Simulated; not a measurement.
This is a relaxation of cell and atoms with a PAW code on SrO built on the rocksalt prototype; the level of theory is PBEsol. It starts from a supercell of the PBEsol minimum, slightly strained and with each coordinate displaced at random by about 0.06 Å.

```yaml
crystal:
  lattice:
    - [-0.0098255444, 5.0774289565, 5.0475015708]
    - [5.162417977, -0.0713364426, 5.109012469]
    - [2.5639690919, 2.5522300308, -0.0184283247]
  atoms:
    - { symbol: Sr, position: [0.01877367, 0.004260712, -0.0213842661] }
    - { symbol: O, position: [0.2512766334, 0.2520081888, 0.4884739991] }
    - { symbol: Sr, position: [0.0144414502, 0.4876182005, -0.0052344567] }
    - { symbol: O, position: [0.2473287012, 0.7611023844, 0.5168718135] }
    - { symbol: Sr, position: [0.4851271123, 0.0096998022, 0.0183470944] }
    - { symbol: O, position: [0.743055098, 0.2558835704, 0.4963108921] }
    - { symbol: Sr, position: [0.4898113553, 0.5141484705, -0.0081889764] }
    - { symbol: O, position: [0.7604788739, 0.7464469569, 0.5054799432] }
kpoints:
  mp_grid: { grid: [6, 6, 6] }
hamiltonian:
  xc: pbesol
scf:
  occupations: { method: fermi_dirac, width: 0.05 }
relax:
  f_tol: 0.01
  cell: {}
  max_steps: 120
```

The trajectory has 8 recorded frames, each with fractional positions and then forces in eV/Å along x, y and z. The last, and any step after a large change of cell, is solved on a basis re-selected at its cell; pressure is positive in compression.

Step 1: energy 0.0 meV/atom from step 1, largest force component 1.512 eV/Å, pressure +0.56 GPa; a = 7.159 Å, b = 7.263 Å, c = 3.618 Å, α = 60.45°, β = 60.28°, γ = 60.79°
```
Sr 0.0188 0.0043 0.9786     0.792  -0.585  -1.512
O  0.2513 0.2520 0.4885     0.131   0.208   0.081
Sr 0.0144 0.4876 0.9948     1.035  -1.043  -0.139
O  0.2473 0.7611 0.5169    -0.394  -0.176  -0.014
Sr 0.4851 0.0097 0.0183    -1.109   0.840   1.082
O  0.7431 0.2559 0.4963     0.063   0.124   0.169
Sr 0.4898 0.5141 0.9918    -0.570   0.850   0.486
O  0.7605 0.7464 0.5055     0.052  -0.218  -0.153
```

Step 2: energy -17.4 meV/atom from step 1, largest force component 1.135 eV/Å, pressure +0.56 GPa; a = 7.187 Å, b = 7.252 Å, c = 3.621 Å, α = 60.22°, β = 60.06°, γ = 60.34°
```
Sr 0.9885 0.0022 0.0116    -0.486   0.550   1.135
O  0.2492 0.2494 0.4969     0.083   0.057   0.199
Sr 0.9911 0.5088 0.9990    -0.746   0.856   0.339
O  0.2521 0.7607 0.5054    -0.156  -0.091  -0.231
Sr 0.5181 0.0007 0.9911     0.749  -0.870  -0.915
O  0.7477 0.2579 0.4952    -0.024   0.101  -0.019
Sr 0.5101 0.5033 0.9858     0.560  -0.476  -0.626
O  0.7534 0.7481 0.5058     0.021  -0.127   0.118
```

Question: How does the relaxation go on, and where does it end?

Answer:
Step 3: energy -44.4 meV/atom from step 1, largest force component 0.019 eV/Å, pressure +0.14 GPa; a = 7.231 Å, b = 7.249 Å, c = 3.621 Å, α = 60.07°, β = 59.97°, γ = 59.95°
```
Sr 0.0013 0.0040 0.9983     0.003   0.008  -0.001
O  0.2517 0.2535 0.4994     0.002  -0.010   0.002
Sr 0.0015 0.5038 0.9978     0.007   0.008   0.001
O  0.2504 0.7545 0.4993    -0.017   0.013   0.007
Sr 0.5016 0.0040 0.9988    -0.002  -0.005  -0.012
O  0.7508 0.2542 0.4997    -0.011  -0.005   0.004
Sr 0.5015 0.5040 0.9975     0.019   0.003  -0.007
O  0.7515 0.7533 0.4999    -0.001  -0.012   0.006
```

Step 4: energy -44.4 meV/atom from step 1, largest force component 0.000 eV/Å, pressure +0.03 GPa; a = 7.238 Å, b = 7.246 Å, c = 3.622 Å, α = 60.03°, β = 60.00°, γ = 60.01°
```
Sr 0.0013 0.0039 0.9988     0.000   0.000   0.000
O  0.2513 0.2539 0.4989     0.000   0.000   0.000
Sr 0.0013 0.5039 0.9988     0.000   0.000   0.000
O  0.2513 0.7539 0.4989     0.000   0.000   0.000
Sr 0.5013 0.0039 0.9988     0.000   0.000   0.000
O  0.7513 0.2539 0.4989     0.000   0.000   0.000
Sr 0.5013 0.5039 0.9988     0.000   0.000   0.000
O  0.7513 0.7539 0.4989     0.000   0.000   0.000
```

Step 5: energy -44.4 meV/atom from step 1, largest force component 0.000 eV/Å, pressure 0.00 GPa; a = 7.240 Å, b = 7.245 Å, c = 3.622 Å, α = 60.02°, β = 60.01°, γ = 60.03°
```
Sr 0.0013 0.0039 0.9988     0.000   0.000   0.000
O  0.2513 0.2539 0.4988     0.000   0.000   0.000
Sr 0.0013 0.5039 0.9988     0.000   0.000   0.000
O  0.2513 0.7539 0.4988     0.000   0.000   0.000
Sr 0.5013 0.0039 0.9988     0.000   0.000   0.000
O  0.7513 0.2539 0.4988     0.000   0.000   0.000
Sr 0.5013 0.5039 0.9988     0.000   0.000   0.000
O  0.7513 0.7539 0.4988     0.000   0.000   0.000
```

Step 6: energy -44.4 meV/atom from step 1, largest force component 0.000 eV/Å, pressure +0.01 GPa; a = 7.240 Å, b = 7.245 Å, c = 3.622 Å, α = 60.02°, β = 60.01°, γ = 60.03°
```
Sr 0.0013 0.0039 0.9988     0.000   0.000   0.000
O  0.2513 0.2539 0.4988     0.000   0.000   0.000
Sr 0.0013 0.5039 0.9988     0.000   0.000   0.000
O  0.2513 0.7539 0.4988     0.000   0.000   0.000
Sr 0.5013 0.0039 0.9988     0.000   0.000   0.000
O  0.7513 0.2539 0.4988     0.000   0.000   0.000
Sr 0.5013 0.5039 0.9988     0.000   0.000   0.000
O  0.7513 0.7539 0.4988     0.000   0.000   0.000
```

Step 7: energy -44.4 meV/atom from step 1, largest force component 0.000 eV/Å, pressure 0.00 GPa; a = 7.244 Å, b = 7.244 Å, c = 3.622 Å, α = 60.00°, β = 60.00°, γ = 60.00°
```
Sr 0.0013 0.0039 0.9988     0.000   0.000   0.000
O  0.2513 0.2539 0.4988     0.000   0.000   0.000
Sr 0.0013 0.5039 0.9988     0.000   0.000   0.000
O  0.2513 0.7539 0.4988     0.000   0.000   0.000
Sr 0.5013 0.0039 0.9988     0.000   0.000   0.000
O  0.7513 0.2539 0.4988     0.000   0.000   0.000
Sr 0.5013 0.5039 0.9988     0.000   0.000   0.000
O  0.7513 0.7539 0.4988     0.000   0.000   0.000
```

Step 8: energy -44.4 meV/atom from step 1, largest force component 0.000 eV/Å, pressure 0.00 GPa; a = 7.244 Å, b = 7.244 Å, c = 3.622 Å, α = 60.00°, β = 60.00°, γ = 60.00°
```
Sr 0.0013 0.0039 0.9988     0.000   0.000   0.000
O  0.2513 0.2539 0.4988     0.000   0.000   0.000
Sr 0.0013 0.5039 0.9988     0.000   0.000   0.000
O  0.2513 0.7539 0.4988     0.000   0.000   0.000
Sr 0.5013 0.0039 0.9988     0.000   0.000   0.000
O  0.7513 0.2539 0.4988     0.000   0.000   0.000
Sr 0.5013 0.5039 0.9988     0.000   0.000   0.000
O  0.7513 0.7539 0.4988     0.000   0.000   0.000
```

The walk took 6 steps, besides SCFs solved again on a fresh basis, and changed the volume by -0.1 %. The last SCF, on a fresh basis, lies 44.4 meV an atom below the first. At the end: the symmetry is Fm-3m (No. 225, cubic); a = 5.122 Å in the conventional setting, 16.80 Å³ an atom. Sr has 6 O at 2.56 Å; O has 6 Sr at 2.56 Å.

Run as `dft run input.yaml --threads 2 --pin off --max-ram 2211MiB --backend cpu --events-out ev --progress --plain --runs-dir out`.

Question: It ran on 2 threads of Arm Neoverse V2 (shared host), load about 1.0 per core. About how long did it take, and what peak of host memory did it reach?

Answer: About 3 min, with a peak of 0.67 GiB.

Spin-unpolarised throughout; all numbers are computed.
